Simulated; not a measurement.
Computed with DFT PBE, scalar-relativistic, plane waves, PAW. All cells share a 420 eV cutoff and Γ-centred k meshes spaced at most about 0.3 Å⁻¹ (about 0.25 or finer for metals, 2π included). No spin polarisation.

Formation energies are uncorrected and refer to the elements' standard structures at the same level (O₂ as a molecule).

All energies are static (0 K, no zero-point motion). The comparison covers the computed candidates alone. No dispersion correction is applied, so the spacing and binding between layers, chains or molecules are poorly described. Spin–orbit coupling, which can matter for Sb, is left out. An odd number of electrons in the primitive cell allows no gap without spin; a larger cell or a magnetic state could open one.

A search for Zn2SbO3 gave 5 distinct relaxed structures. Coordination counts O atoms around Sb and Zn (those within 1.25 times the shortest such distance or 1.15 times the sum of covalent radii, 1.27 where that leaves under three; the shortest distance is added where it exceeds 1.18 times the sum of covalent radii). Cells relaxed within their symmetry can be saddle points.

Problem. Which structure of Zn2SbO3 came out lowest?

Solution. The one with space group P-4m2 (No. 115), reached from: Hf2CuSb3 type (P-4m2). It has a = 3.151 Å, c = 8.680 Å, 14.4 Å³/atom, no gap on the mesh. Zn is surrounded by 1 O at 2.08 Å and 4 O at 2.23 Å; Sb has 4 O at 2.23 Å; O on a site of symmetry -4m2 is surrounded by 4 Sb at 2.23 Å; O on a site of symmetry 2mm has 1 Zn at 2.08 Å and 4 Zn at 2.23 Å. Its energy over the elements is −0.73 eV/atom. Whether it is stable depends on the other phases of the system, which aren't compared here. An observed structure of this formula, if there is one, may be missing.

```yaml
crystal:
  lattice:
    - [3.15070, 0.00000, 0.00000]
    - [0.00000, 3.15070, 0.00000]
    - [0.00000, 0.00000, 8.68042]
  atoms:
    - { symbol: Zn, position: [0.00000, 0.50000, 0.61653] }
    - { symbol: Zn, position: [0.50000, 0.00000, 0.38347] }
    - { symbol: Sb, position: [0.00000, 0.00000, 0.00000] }
    - { symbol: O, position: [0.50000, 0.50000, 0.00000] }
    - { symbol: O, position: [0.00000, 0.50000, 0.37674] }
    - { symbol: O, position: [0.50000, 0.00000, 0.62326] }
```

Problem. How much higher is the R-3m structure with 13.6 Å³/atom and coordination Zn 3 from 2.3 Å, Sb 6 (reached from: Zr2VNi3 type (R-3m))?

Solution. 7 meV/atom. It has no gap on its mesh.

Problem. How much higher is the P6/mmm structure with 18.2 Å³/atom and coordination Zn 3, Sb 6 from 3.1 Å (reached from: random cell)?

Solution. 0.32 eV/atom. It has no gap on its mesh.

Some structure types and database cells were kept out of the candidates from the start, so a known form may be missing.
